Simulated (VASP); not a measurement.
# C: energy and pressure at two fixed cells

C, R-3m (no. 166), 2 atoms in the cell. Rev-vdW-DF2; PAW potentials C (PBE set).

The cell is changed on purpose: last atom moved by 0.05 Å along a1+a2+a3.

Second cell: the original cell, with no atom moved and no strain, at 1.03 times its volume.

## Input

INCAR:
```
SYSTEM = C
PREC = Accurate
ENCUT = 1200
EDIFF = 1E-8
ISMEAR = 0
SIGMA = 0.02
LREAL = .FALSE.
LASPH = .TRUE.
GGA_COMPAT = .FALSE.
ALGO = Normal
NELM = 150
ISIF = 2
LWAVE = .FALSE.
LCHARG = .FALSE.
GGA = MK
PARAM1 = 0.1234568
PARAM2 = 0.7114
ZAB_VDW = -1.8867
LUSE_VDW = .TRUE.
AGGAC = 0.0
NBANDS = 11
KPAR = 4
ADDGRID = .TRUE.
```

KPOINTS:
```
Automatic mesh
0
Gamma
  14 14 14
  0 0 0
```

POSCAR.step1:
```
C
1.0
    0.0000000000      1.8010282771      1.8010282771
    1.8010282771      0.0000000000      1.8010282771
    1.8010282771      1.8010282771      0.0000000000
C
2
Direct
    0.7500000000      0.7500000000      0.7500000000
    0.5000000000      0.5000000000      0.5000000000
```

POSCAR.step2:
```
C
1.0
    0.0000000000      1.7833700000      1.7833700000
    1.7833700000      0.0000000000      1.7833700000
    1.7833700000      1.7833700000      0.0000000000
C
2
Direct
    0.7500000000      0.7500000000      0.7500000000
    0.5080935300      0.5080935300      0.5080935300
```

Commands (each step's output is kept before the next begins):
```
cat potpaw_PBE.64/C/POTCAR > POTCAR
cp POSCAR.step1 POSCAR
mpirun -np 4 vasp_std > vasp.out
rm WAVECAR CHG
cp POSCAR.step2 POSCAR
mpirun -np 4 vasp_std > vasp.out
```

## Result

- Energy of the cell in POSCAR.step1 less that of the cell in POSCAR.step2 (eV/atom): -0.0181
- Pressure on the cell in POSCAR.step2 (GPa): 1.1
- Gap of the cell in POSCAR.step2 on the mesh (eV): 3.68

POSCAR.step1 is the original cell, with no atom moved and no strain, at 1.03 times its volume, so the energy difference holds the displacement or strain as well as the volume; POSCAR.step2 is the given cell with its last atom moved by 0.05 A along a1+a2+a3, and the other values belong to it.

Limits: One atom is displaced by 0.05 Å on purpose; pressure, forces and gap belong to that cell (POSCAR.step2), and the energy difference is that of POSCAR.step1 less this one, displacement or strain included; the gap is that of the mesh's own k points, so odd and even meshes can disagree.

VASP 6.6.1 took 61 s on 4 cores (AMD EPYC 7R13 (Zen 3)), a shared host.
